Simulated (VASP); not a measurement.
# H₂O: screened Coulomb integrals of an active space by constrained RPA

H₂O, molecule in box, 3 atoms in the cell. PBE, constrained RPA for the effective Coulomb interaction; PAW potentials O_GW, H_GW (PBE set).

Target states: HOMO and LUMO; Empty bands asked for: 320; Cutoff of the response function (eV): 180.

## Input

INCAR.step1:
```
SYSTEM = H2O
  ALGO = Normal
  EDIFF = 1E-7
  ENCUT = 420
  GGA = PE
  ISMEAR = -1
  LASPH = .True.
  LCHARG = .False.
  LWAVE = .True.
  NELM = 150
  PREC = Accurate
  SIGMA = 0.02
```

INCAR.step2, as INCAR.step1 but for:
```
- ALGO = Normal
- NELM = 150
+ ALGO = Exact
+ LOPTICS = .True.
+ NBANDS = 324
+ NELM = 1
```

INCAR.step3:
```
SYSTEM = H2O
  ALGO = CRPA
  ENCUT = 420
  ENCUTGW = 180
  GGA = PE
  ISMEAR = -1
  LASPH = .True.
  LCHARG = .False.
  LOCALIZED_BASIS = BLOCH
  LWAVE = .False.
  NBANDS = 324
  NCRPA_BANDS = 4 5
  NTARGET_STATES = 4 5
  PREC = Accurate
  PRECFOCK = Fast
  SIGMA = 0.02
```

KPOINTS:
```
k-points
0
Gamma
  1 1 1
```

POSCAR:
```
H2O
1.0
    6.7700000000      0.0000000000      0.0000000000
    0.0000000000      7.3000000000      0.0000000000
    0.0000000000      0.0000000000      6.4900000000
O H
1 2
Direct
    0.4431905500      0.5411369800      0.4675038500
    0.5568094500      0.5888356200      0.5377503900
    0.4637075300      0.4111643800      0.4622496100
```

Commands (each step's output is kept before the next begins):
```
cat potpaw_PBE.64/O_GW/POTCAR potpaw_PBE.64/H_GW/POTCAR > POTCAR
cp INCAR.step1 INCAR
mpirun -np 4 vasp_std > vasp.out
cp INCAR.step2 INCAR
mpirun -np 4 vasp_std > vasp.out
cp INCAR.step3 INCAR
mpirun -np 4 vasp_std > vasp.out
```

## Result

- Screened Coulomb integral, mean over all pairs of target states (eV): 8.15
- Bare Coulomb integral, mean over all pairs (eV): 10.17
- Screened exchange between different states, mean (eV): 0.12
- Bare exchange between different states, mean (eV): 0.14

Target levels:

| Band | Energy (eV) | Occupation |
|---|---|---|
| 4 | -6.91 | 1.00 |
| 5 | -1.13 | 0.00 |

Screened density-density integrals (eV):

| Band | 4 | 5 |
|---|---|---|
| 4 | 13.40 | 6.59 |
| 5 | 6.59 | 6.01 |

Screened exchange integrals (eV):

| Band | 4 | 5 |
|---|---|---|
| 4 | 13.40 | 0.12 |
| 5 | 0.12 | 6.01 |

Bare density-density integrals (eV):

| Band | 4 | 5 |
|---|---|---|
| 4 | 19.92 | 7.20 |
| 5 | 7.20 | 6.35 |

VASP 6.6.1 took 98 s on 4 cores (Intel Xeon 6975P-C (Granite Rapids)), a shared host.
